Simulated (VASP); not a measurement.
ZrBr3:

```
Zr Br
1.0
     4.81981    0.00000    0.00000
    -2.40990    4.17407    0.00000
     0.00000    0.00000    7.20355
Zr Br
1 3
Direct
  0.00000 0.00000 0.23575
  0.33333 0.66667 0.17644
  0.66667 0.33333 0.17644
  0.00000 0.00000 0.65696
```

The cell was built by a generator and needn't be a form met in nature.

- Program: VASP 6.6.1
- Task: relaxation of cell and atoms
- Functional: PBE
- Potentials or basis: VASP PAW PBE potentials, release 64 (Zr_sv, Br)
- Cutoff: 520 eV
- k mesh: 4 × 4 × 2
- Occupations: gaussian, width 0.15 eV
- Spin: no spin polarisation

At the start: pressure 1.4 GPa; volume 36.23 Å³/atom.

**Question.** Where does the relaxation end?

**Answer.** Over 24 steps the energy falls by 497.3 meV/atom and the volume is 29.86 Å³/atom (-17.6 %); space group P6/mmm (No. 191, to 0.05 Å).

Step by step:
| step | energy change (eV) | largest force (eV/Å) | pressure (GPa) | volume (Å³) |
| --- | --- | --- | --- | --- |
| 1 | 0.0000 | 1.7363 | 1.38 | 144.92 |
| 2 | -1.0785 | 0.7543 | -2.18 | 150.22 |
| 3 | -1.1132 | 0.3825 | -2.19 | 150.87 |
| 4 | -1.1914 | 1.7669 | 0.17 | 140.24 |
| 5 | -1.1941 | 1.5311 | -0.23 | 141.70 |
| 6 | -1.2885 | 1.2912 | 0.32 | 136.11 |
| 7 | -1.4097 | 1.0485 | 3.13 | 120.69 |
| 8 | -1.4616 | 0.9716 | 3.11 | 119.50 |
| 9 | -1.6111 | 0.9226 | 3.21 | 115.94 |
| 10 | -1.7010 | 0.8304 | 5.77 | 108.85 |
| 11 | -1.7220 | 0.6658 | 4.06 | 112.20 |
| 12 | -1.7349 | 0.4586 | 4.46 | 111.09 |
| 13 | -1.8461 | 0.3403 | 2.97 | 113.33 |
| 14 | -1.9552 | 0.4517 | 0.51 | 118.24 |
| 15 | -1.9576 | 0.5092 | 0.22 | 119.03 |
| 16 | -1.9576 | 0.5233 | 0.15 | 119.24 |
| 17 | -1.9630 | 0.3923 | 0.17 | 119.38 |
| 18 | -1.9732 | 0.2541 | -0.07 | 119.80 |
| 19 | -1.9658 | 0.6618 | -0.30 | 120.64 |
| 20 | -1.9748 | 0.3707 | -0.25 | 120.05 |
| 21 | -1.9801 | 0.3095 | -0.13 | 119.70 |
| 22 | -1.9871 | 0.1632 | 0.22 | 118.84 |
| 23 | -1.9874 | 0.1119 | 0.30 | 118.61 |
| 24 | -1.9891 | 0.0134 | 0.06 | 119.44 |

Final structure:
```cif
data_structure
_symmetry_space_group_name_H-M 'P 1'
_symmetry_Int_Tables_number 1
_cell_length_a 5.1254
_cell_length_b 5.1254
_cell_length_c 5.2500
_cell_angle_alpha 90.000
_cell_angle_beta 90.000
_cell_angle_gamma 120.000
_cell_volume 119.44
loop_
_atom_site_label
_atom_site_type_symbol
_atom_site_fract_x
_atom_site_fract_y
_atom_site_fract_z
_atom_site_occupancy
Zr1 Zr 0.00000 0.00000 0.18624 1
Br1 Br 0.33333 0.66667 0.18648 1
Br2 Br 0.66667 0.33333 0.18648 1
Br3 Br 0.00000 0.00000 0.68640 1
```

Caveat: the k mesh is coarse (spacing up to 0.44 Å⁻¹), so the values aren't converged; the volume moved by over 15 % at a fixed basis, so the end points are rough; this functional lacks dispersion, which binds the layers, so the pressure and a relaxed spacing across them are unreliable; an odd number of electrons without spin polarisation forces a metal; a magnetic or distorted state may lie lower.

The PBE cell relaxation behind this (4 atoms in its input) took 4.1 min of wall time on one MPI rank of Intel Xeon Platinum 8259CL (Skylake/Cascade Lake). Launch command: `mpirun -np 1 vasp_std > vasp.out`. The host was shared, so the time is rough.
